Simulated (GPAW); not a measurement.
**1T-GeCl2 monolayer in an electric field**

Wanted: the out-of-plane polarisability of 1T-GeCl2 monolayer.

Main program and level: GPAW 26.7.0; GPAW, PAW setups; layer in a repeated cell with vacuum, relaxation of atoms and in-plane cell, in the first sound run; inputs show where later runs differ.

### Step 1. Set-up

The cell holds 3 atoms: 2 Cl and 1 Ge. Its edges and angles: a = 3.039 Å, b = 3.039 Å, c = 18.588 Å, α = 90.0°, β = 90.0°, γ = 120.0°. Vacuum lies along c.

### Step 2. Relaxing the atoms

The atoms are relaxed first, since the surface dipole, and with it the work function, follows the positions of the outer layers.

Contents of run.py:

```python
import json
import numpy as np
from ase import Atoms
from ase.filters import FrechetCellFilter
from ase.optimize import BFGS
from gpaw import GPAW, PW

slab = Atoms(
    ['Cl', 'Ge', 'Cl'],
    positions=[
        [1.51927, 0.87715, 8.00000],
        [0.00000, 0.00000, 9.29415],
        [-0.00000, 1.75430, 10.58830]],
    cell=[[3.03854, 0.0, 0.0], [-1.51927, 2.63145, 0.0], [0.0, 0.0, 18.5883]],
    pbc=[True, True, True])

slab.calc = GPAW(mode=PW(600), xc='PBE', kpts={'size': (12, 12, 1), 'gamma': True},
                 occupations={'name': 'fermi-dirac', 'width': 0.05}, nbands='200%',
                 convergence={'density': 1e-05}, maxiter=200,
                 symmetry={'tolerance': 1e-3}, txt='slab.txt')
result = {}
# The in-plane cell is free; stress needs a cell that repeats along all three vectors
path = []
opt = BFGS(FrechetCellFilter(slab, mask=[1, 1, 0, 0, 0, 1]), maxstep=0.2)
opt.attach(lambda: path.append((slab.get_potential_energy(), slab.positions.tolist(), slab.get_forces().tolist())))
result['relaxed'] = bool(opt.run(fmax=0.02, steps=45))
result['path'] = path
result['cell'] = slab.cell.tolist()
print('in-plane lattice', slab.cell.cellpar().round(4)[[0, 1, 5]])
energy = slab.get_potential_energy()
fermi = slab.calc.get_fermi_level()
v = slab.calc.get_electrostatic_potential().mean((0, 1)) - fermi
n = slab.calc.get_pseudo_density().mean((0, 1))
L = slab.cell[2, 2]
z = np.arange(len(v)) * L / len(v)
low, high = slab.positions[:, 2].min(), slab.positions[:, 2].max()
below, above = np.interp([low - 5.8, high + 5.8], z, v)
slopes = [np.interp(x, z, np.gradient(v, z)) for x in (low - 5.8, high + 5.8)]
eps = np.array([[slab.calc.get_eigenvalues(k, s) for k in range(len(slab.calc.get_ibz_k_points()))]
                for s in range(slab.calc.get_number_of_spins())]) - fermi
top, bottom = eps[eps < 0].max(), eps[eps > 0].min()
dipole = slab.get_dipole_moment()[2]
print(f'energy {energy:.4f} eV, Fermi level {fermi:.4f} eV, dipole {dipole:.5f} e A')
print(f'potential 5.8 A off the faces, from the Fermi level: lower {below:.4f} eV, upper {above:.4f} eV')
print(f'slope of the potential there: lower {slopes[0]:.5f}, upper {slopes[1]:.5f} eV/A')
print(f'nearest levels on the mesh: {top:.4f} and {bottom:.4f} eV')
print('magnetic moment', round(slab.get_magnetic_moment(), 3))
result.update(energy=energy, fermi=fermi, dipole=dipole, below=below, above=above, slopes=slopes, edges=[top, bottom],
              z=z.tolist(), v=v.tolist(), n=n.tolist(), positions=slab.positions.tolist(),
              forces=slab.get_forces(apply_constraint=False).tolist(), moments=slab.get_magnetic_moments().tolist())
json.dump(result, open('result.json', 'w'))
```

On the command line:

```bash
$ OMP_NUM_THREADS=1 OPENBLAS_NUM_THREADS=1 python run.py
```

The log of the run:

```text
Step          Energy          fmax
BFGS:    0       -3.843286        8.736966
BFGS:    1       -6.977189        5.728072
BFGS:    2       -9.562007        2.403065
BFGS:    3      -10.129687        1.090798
BFGS:    4      -10.237553        0.544154
BFGS:    5      -10.262116        0.529796
BFGS:    6      -10.287654        0.612632
BFGS:    7      -10.334962        0.635803
BFGS:    8      -10.393563        0.516236
BFGS:    9      -10.441587        0.255927
BFGS:   10      -10.455861        0.062201
BFGS:   11      -10.456246        0.008553
in-plane lattice [  3.9294   3.9294 120.    ]
energy -10.4562 eV, Fermi level -3.0187 eV, dipole 0.00060 e A
potential 5.8 A off the faces, from the Fermi level: lower 5.7649 eV, upper 5.7649 eV
slope of the potential there: lower -0.00009, upper 0.00009 eV/A
nearest levels on the mesh: -1.2571 and 1.3584 eV
magnetic moment 0.0
```

Run time: 5.7 min. Hardware: 1 thread of Intel Xeon Platinum 8488C (Sapphire Rapids), shared host; peak memory 0.46 GiB.

This step gave:

| Item | Value |
| --- | --- |
| dipole along the normal | 5.99e-4 e·Å |
| levels nearest the Fermi level on the mesh | -1.257, 1.358 eV from the Fermi level |

Table of electrostatic potential energy of an electron (without an applied field's), less the Fermi level, planar mean by z:

z (Å), electrostatic potential energy of an electron (without an applied field's), less the Fermi level, planar mean (eV) and a bar from the least value:
```
      0.0        5.8 ##############################
      0.5        5.8 ##############################
      1.0        5.8 ##############################
      1.5        5.8 ##############################
      2.0        5.8 ##############################
      2.5        5.8 ##############################
      3.0        5.8 ##############################
      3.5        5.8 ##############################
      4.0        5.8 ##############################
      4.5        5.8 ##############################
      5.0        5.8 ##############################
      5.5        5.7 ##############################
      6.0        5.7 ##############################
      6.5        5.4 #############################
      7.0        3.6 ##########################
      7.5       -4.5 #########
      8.0       -9.2 
      8.5       -2.3 ##############
      9.0       -7.7 ###
      9.5       -9.1 
     10.0       -2.4 ##############
     10.5       -7.4 ####
     11.0       -6.8 #####
     11.5        2.8 ########################
     12.0        5.2 #############################
     12.5        5.7 ##############################
     13.0        5.7 ##############################
     13.5        5.8 ##############################
     14.0        5.8 ##############################
     14.5        5.8 ##############################
     15.0        5.8 ##############################
     15.5        5.8 ##############################
     16.0        5.8 ##############################
     16.5        5.8 ##############################
     17.0        5.8 ##############################
     17.5        5.8 ##############################
     18.0        5.8 ##############################
     18.5        5.8 ##############################
```

The pseudo valence density, planar mean by z:

z (Å), pseudo valence density, planar mean (e/Å³) and a bar from the least value:
```
     0.00      0.000 
     0.52      0.000 
     1.03      0.000 
     1.55      0.000 
     2.07      0.000 
     2.41      0.000 
     2.93      0.000 
     3.44      0.000 
     3.96      0.000 
     4.47      0.000 
     4.99      0.000 
     5.51      0.001 
     6.02      0.005 
     6.54      0.029 ##
     6.88      0.091 #######
     7.40      0.319 #########################
     7.92      0.354 ###########################
     8.43      0.326 #########################
     8.95      0.210 ################
     9.47      0.086 #######
     9.98      0.289 ######################
    10.50      0.388 ##############################
    11.02      0.354 ###########################
    11.53      0.154 ############
    11.88      0.052 ####
    12.39      0.009 #
    12.91      0.002 
    13.42      0.000 
    13.94      0.000 
    14.46      0.000 
    14.97      0.000 
    15.49      0.000 
    16.01      0.000 
    16.35      0.000 
    16.87      0.000 
    17.38      0.000 
    17.90      0.000 
    18.42      0.000
```

The relaxation lowered the energy of the cell by 6.61 eV (energies extrapolated to zero smearing; the optimiser's log prints free energies). The largest force left on a free atom is 0.0027 eV/Å.

### Step 3. Plane waves, PBE

With the geometry fixed, the planar mean of the potential gives the vacuum level on each side.

This step: GPAW, PAW setups; slab in vacuum (GPAW 26.7.0).

The cell differs from the one that the last finished run ended in (c 18.588 → 18.941 Å).

Changes to run.py since step 2:

```diff
@@ -3,4 +3,2 @@
 from ase import Atoms
-from ase.filters import FrechetCellFilter
-from ase.optimize import BFGS
 from gpaw import GPAW, PW
@@ -10,21 +8,14 @@
     positions=[
-        [1.51927, 0.87715, 8.00000],
-        [0.00000, 0.00000, 9.29415],
-        [-0.00000, 1.75430, 10.58830]],
-    cell=[[3.03854, 0.0, 0.0], [-1.51927, 2.63145, 0.0], [0.0, 0.0, 18.5883]],
-    pbc=[True, True, True])
+        [1.96468, 1.13431, 8.00000],
+        [0.00000, -0.00000, 9.47068],
+        [-0.00000, 2.26861, 10.94136]],
+    cell=[[3.92935, -0.0, 0.0], [-1.96468, 3.40292, 0.0], [0.0, 0.0, 18.9414]],
+    pbc=[True, True, False])
 
-slab.calc = GPAW(mode=PW(600), xc='PBE', kpts={'size': (12, 12, 1), 'gamma': True},
+slab.calc = GPAW(mode=PW(400), xc='PBE', kpts={'size': (12, 12, 1), 'gamma': True},
                  occupations={'name': 'fermi-dirac', 'width': 0.05}, nbands='200%',
                  convergence={'density': 1e-05}, maxiter=200,
+                 poissonsolver={'dipolelayer': 'xy'},
                  symmetry={'tolerance': 1e-3}, txt='slab.txt')
 result = {}
-# The in-plane cell is free; stress needs a cell that repeats along all three vectors
-path = []
-opt = BFGS(FrechetCellFilter(slab, mask=[1, 1, 0, 0, 0, 1]), maxstep=0.2)
-opt.attach(lambda: path.append((slab.get_potential_energy(), slab.positions.tolist(), slab.get_forces().tolist())))
-result['relaxed'] = bool(opt.run(fmax=0.02, steps=45))
-result['path'] = path
-result['cell'] = slab.cell.tolist()
-print('in-plane lattice', slab.cell.cellpar().round(4)[[0, 1, 5]])
 energy = slab.get_potential_energy()
```

The log of the run:

```text
energy -10.3951 eV, Fermi level -2.6705 eV, dipole 0.00018 e A
potential 5.8 A off the faces, from the Fermi level: lower 5.3628 eV, upper 5.3687 eV
slope of the potential there: lower -0.00011, upper 0.00011 eV/A
nearest levels on the mesh: -1.6570 and 0.9599 eV
magnetic moment 0.0
```

Run time: 15 s. Hardware: 1 thread; peak memory 0.22 GiB.

Numbers from this step:

```
dipole along the normal                    : 1.78e-4 e·Å
levels nearest the Fermi level on the mesh : -1.657, 0.9599 eV from the Fermi level
upper work function                        : 5.369 eV
lower work function                        : 5.363 eV
upper ionisation energy                    : 7.026 eV
```

Table of electrostatic potential energy of an electron (without an applied field's), less the Fermi level, planar mean by z:

| z (Å) | electrostatic potential energy of an electron (without an applied field's), less the Fermi level, planar mean (eV) |
| --- | --- |
| 0.0 | 5.37 |
| 0.5 | 5.36 |
| 1.0 | 5.36 |
| 1.5 | 5.36 |
| 2.0 | 5.36 |
| 2.5 | 5.36 |
| 3.0 | 5.36 |
| 3.5 | 5.36 |
| 4.0 | 5.36 |
| 4.5 | 5.36 |
| 5.0 | 5.36 |
| 5.5 | 5.35 |
| 6.0 | 5.32 |
| 6.5 | 5.14 |
| 7.0 | 4.15 |
| 7.5 | -0.877 |
| 8.0 | -11.2 |
| 8.5 | -3.76 |
| 9.0 | -5.13 |
| 9.5 | -11.2 |
| 10.0 | -4.29 |
| 10.5 | -4.52 |
| 11.0 | -10.6 |
| 11.5 | 0.165 |
| 12.0 | 4.39 |
| 12.5 | 5.18 |
| 13.0 | 5.33 |
| 13.5 | 5.36 |
| 14.0 | 5.37 |
| 14.5 | 5.37 |
| 15.0 | 5.37 |
| 15.5 | 5.37 |
| 16.0 | 5.37 |
| 16.5 | 5.37 |
| 17.0 | 5.37 |
| 17.5 | 5.37 |
| 18.0 | 5.37 |
| 18.5 | 5.37 |

Table of pseudo valence density, planar mean by z:

| z (Å) | pseudo valence density, planar mean (e/Å³) |
| --- | --- |
| 0.00 | 2.8e-6 |
| 0.63 | -2.6e-6 |
| 1.26 | 2.2e-6 |
| 1.89 | -1.5e-6 |
| 2.53 | 5.7e-7 |
| 3.16 | 8.8e-7 |
| 3.79 | 0 |
| 4.42 | 1.7e-5 |
| 5.26 | 2.2e-4 |
| 5.89 | 0.00177 |
| 6.52 | 0.0151 |
| 7.16 | 0.122 |
| 7.79 | 0.353 |
| 8.42 | 0.378 |
| 9.05 | 0.244 |
| 9.68 | 0.116 |
| 10.31 | 0.321 |
| 10.94 | 0.339 |
| 11.58 | 0.217 |
| 12.21 | 0.0309 |
| 12.84 | 0.00361 |
| 13.47 | 4.3e-4 |
| 14.31 | 2.3e-5 |
| 14.94 | 5.8e-6 |
| 15.57 | -5.7e-7 |
| 16.21 | 0 |
| 16.84 | 1.2e-6 |
| 17.47 | -2.0e-6 |
| 18.10 | 2.5e-6 |
| 18.73 | -2.7e-6 |

The layer is gapped, so the Fermi level lies somewhere inside the gap, set by smearing and numerics, and these work functions are no property of the material; the band edges below the vacuum level are. The potential is flat to 1.1e-4 eV/Å where it is read, so the vacuum is wide enough.

### Step 4. In a field

A uniform field along the normal polarises the slab; the atoms stay fixed, so this is the electronic response alone.

Changes to run.py since step 3:

```diff
@@ -4,2 +4,3 @@
 from gpaw import GPAW, PW
+from gpaw.external import ConstantElectricField
 
@@ -18,2 +19,3 @@
                  poissonsolver={'dipolelayer': 'xy'},
+                 external=ConstantElectricField(-0.2, [0, 0, 1]),
                  symmetry={'tolerance': 1e-3}, txt='slab.txt')
```

The log of the run:

```text
energy -10.4013 eV, Fermi level -2.7331 eV, dipole -0.06195 e A
potential 5.8 A off the faces, from the Fermi level: lower 5.0095 eV, upper 5.8481 eV
slope of the potential there: lower -0.00009, upper 0.00013 eV/A
nearest levels on the mesh: -1.5955 and 1.0211 eV
magnetic moment 0.0
```

The job ended after 44 s (1 thread; peak memory 0.36 GiB).

Numbers from this step:

```
dipole along the normal                                         : -0.06195 e·Å
levels nearest the Fermi level on the mesh                      : -1.595, 1.021 eV from the Fermi level
potential below the slab, the applied field's own ramp left out : 5.010 eV from the Fermi level
potential above the slab, the applied field's own ramp left out : 5.848 eV from the Fermi level
```

Electrostatic potential energy of an electron (without an applied field's), less the Fermi level, planar mean against z:

z (Å), electrostatic potential energy of an electron (without an applied field's), less the Fermi level, planar mean (eV) and a bar from the least value:
```
      0.0        5.4 #############################
      0.5        5.0 #############################
      1.0        5.0 #############################
      1.5        5.0 #############################
      2.0        5.0 #############################
      2.5        5.0 #############################
      3.0        5.0 #############################
      3.5        5.0 #############################
      4.0        5.0 #############################
      4.5        5.0 #############################
      5.0        5.0 #############################
      5.5        5.0 #############################
      6.0        5.0 ############################
      6.5        4.8 ############################
      7.0        3.8 ##########################
      7.5       -1.1 ##################
      8.0      -11.4 
      8.5       -3.9 #############
      9.0       -5.2 ###########
      9.5      -11.2 
     10.0       -4.1 #############
     10.5       -4.3 ############
     11.0      -10.3 ##
     11.5        0.6 #####################
     12.0        4.8 ############################
     12.5        5.7 ##############################
     13.0        5.8 ##############################
     13.5        5.8 ##############################
     14.0        5.8 ##############################
     14.5        5.8 ##############################
     15.0        5.8 ##############################
     15.5        5.8 ##############################
     16.0        5.8 ##############################
     16.5        5.8 ##############################
     17.0        5.8 ##############################
     17.5        5.8 ##############################
     18.0        5.8 ##############################
     18.5        5.8 ##############################
```

Force by atom:

```
atom  x (eV/Å)  y (eV/Å)  z (eV/Å)    size
 Cl1    0.0000    0.0000    0.0407  0.0407
 Ge2    0.0000    0.0000   -0.0932  0.0932
 Cl3    0.0000    0.0000    0.0505  0.0505
```

The dipole is now -0.0620 e Å, against 1.8e-4 in the run without a field.

### Step 5. Field on

Changes to run.py since step 4:

```diff
@@ -19,3 +19,3 @@
                  poissonsolver={'dipolelayer': 'xy'},
-                 external=ConstantElectricField(-0.2, [0, 0, 1]),
+                 external=ConstantElectricField(-0.1, [0, 0, 1]),
                  symmetry={'tolerance': 1e-3}, txt='slab.txt')
```

The log of the run:

```text
energy -10.3967 eV, Fermi level -2.7348 eV, dipole -0.03098 e A
potential 5.8 A off the faces, from the Fermi level: lower 5.2205 eV, upper 5.6398 eV
slope of the potential there: lower -0.00010, upper 0.00012 eV/A
nearest levels on the mesh: -1.5930 and 1.0239 eV
magnetic moment 0.0
```

It took 47 s on 1 thread; peak memory 0.37 GiB.

Numbers from this step:

| Property | Result |
| --- | --- |
| dipole along the normal | -0.03098 e·Å |
| levels nearest the Fermi level on the mesh | -1.593, 1.024 eV from the Fermi level |
| potential below the slab, the applied field's own ramp left out | 5.221 eV from the Fermi level |
| potential above the slab, the applied field's own ramp left out | 5.640 eV from the Fermi level |

The electrostatic potential energy of an electron (without an applied field's), less the Fermi level, planar mean by z:

| z (Å) | electrostatic potential energy of an electron (without an applied field's), less the Fermi level, planar mean (eV) |
| --- | --- |
| 0.0 | 5.43 |
| 0.5 | 5.22 |
| 1.0 | 5.22 |
| 1.5 | 5.22 |
| 2.0 | 5.22 |
| 2.5 | 5.22 |
| 3.0 | 5.22 |
| 3.5 | 5.22 |
| 4.0 | 5.22 |
| 4.5 | 5.22 |
| 5.0 | 5.22 |
| 5.5 | 5.21 |
| 6.0 | 5.18 |
| 6.5 | 5.00 |
| 7.0 | 4.03 |
| 7.5 | -0.976 |
| 8.0 | -11.3 |
| 8.5 | -3.79 |
| 9.0 | -5.11 |
| 9.5 | -11.2 |
| 10.0 | -4.18 |
| 10.5 | -4.36 |
| 11.0 | -10.5 |
| 11.5 | 0.397 |
| 12.0 | 4.64 |
| 12.5 | 5.45 |
| 13.0 | 5.60 |
| 13.5 | 5.63 |
| 14.0 | 5.64 |
| 14.5 | 5.64 |
| 15.0 | 5.64 |
| 15.5 | 5.64 |
| 16.0 | 5.64 |
| 16.5 | 5.64 |
| 17.0 | 5.64 |
| 17.5 | 5.64 |
| 18.0 | 5.64 |
| 18.5 | 5.64 |

The dipole is now -0.0310 e Å, against 1.8e-4 in the run without a field.

### Step 6. In a field

Changes to run.py since step 5:

```diff
@@ -19,3 +19,3 @@
                  poissonsolver={'dipolelayer': 'xy'},
-                 external=ConstantElectricField(-0.1, [0, 0, 1]),
+                 external=ConstantElectricField(-0.05, [0, 0, 1]),
                  symmetry={'tolerance': 1e-3}, txt='slab.txt')
```

The log of the run:

```text
energy -10.3955 eV, Fermi level -2.7353 eV, dipole -0.01549 e A
potential 5.8 A off the faces, from the Fermi level: lower 5.3257 eV, upper 5.5353 eV
slope of the potential there: lower -0.00011, upper 0.00011 eV/A
nearest levels on the mesh: -1.5923 and 1.0246 eV
magnetic moment 0.0
```

The job ended after 47 s (1 thread; peak memory 0.36 GiB).

### Step 7. In a field

Changes to run.py since step 6:

```diff
@@ -19,3 +19,3 @@
                  poissonsolver={'dipolelayer': 'xy'},
-                 external=ConstantElectricField(-0.05, [0, 0, 1]),
+                 external=ConstantElectricField(0.05, [0, 0, 1]),
                  symmetry={'tolerance': 1e-3}, txt='slab.txt')
```

The log of the run:

```text
energy -10.3955 eV, Fermi level -2.7352 eV, dipole 0.01549 e A
potential 5.8 A off the faces, from the Fermi level: lower 5.5353 eV, upper 5.3257 eV
slope of the potential there: lower -0.00011, upper 0.00011 eV/A
nearest levels on the mesh: -1.5923 and 1.0246 eV
magnetic moment 0.0
```

Elapsed: 47 s, on 1 thread; peak memory 0.36 GiB.

Electrostatic potential energy of an electron (without an applied field's), less the Fermi level, planar mean against z:

| z (Å) | electrostatic potential energy of an electron (without an applied field's), less the Fermi level, planar mean (eV) |
| --- | --- |
| 0 | 5.43 |
| 1 | 5.54 |
| 2 | 5.54 |
| 3 | 5.54 |
| 4 | 5.53 |
| 5 | 5.53 |
| 6 | 5.49 |
| 7 | 4.31 |
| 8 | -11.1 |
| 9 | -5.05 |
| 10 | -4.25 |
| 11 | -10.7 |
| 12 | 4.35 |
| 13 | 5.29 |
| 14 | 5.32 |
| 15 | 5.33 |
| 16 | 5.33 |
| 17 | 5.33 |
| 18 | 5.33 |

### Step 8. Field on

Changes to run.py since step 7:

```diff
@@ -19,3 +19,3 @@
                  poissonsolver={'dipolelayer': 'xy'},
-                 external=ConstantElectricField(0.05, [0, 0, 1]),
+                 external=ConstantElectricField(0.1, [0, 0, 1]),
                  symmetry={'tolerance': 1e-3}, txt='slab.txt')
```

The log of the run:

```text
energy -10.3967 eV, Fermi level -2.7348 eV, dipole 0.03098 e A
potential 5.8 A off the faces, from the Fermi level: lower 5.6398 eV, upper 5.2205 eV
slope of the potential there: lower -0.00012, upper 0.00010 eV/A
nearest levels on the mesh: -1.5930 and 1.0239 eV
magnetic moment 0.0
```

Wall time 47 s (1 thread); peak memory 0.36 GiB.

The dipole is now 0.0310 e Å, against 1.8e-4 in the run without a field.

(Continued in part 2 of 2.)

[Logs are printed without paths, hosts, clocks, repeated set-up lines and the standing remarks that a program may print on its own settings, such as how far it seeks lower states.]

[Hosts, paths, dates, database ids (printed as entryN), source tags and the programs' standing remarks are cut or masked in the printed files.]
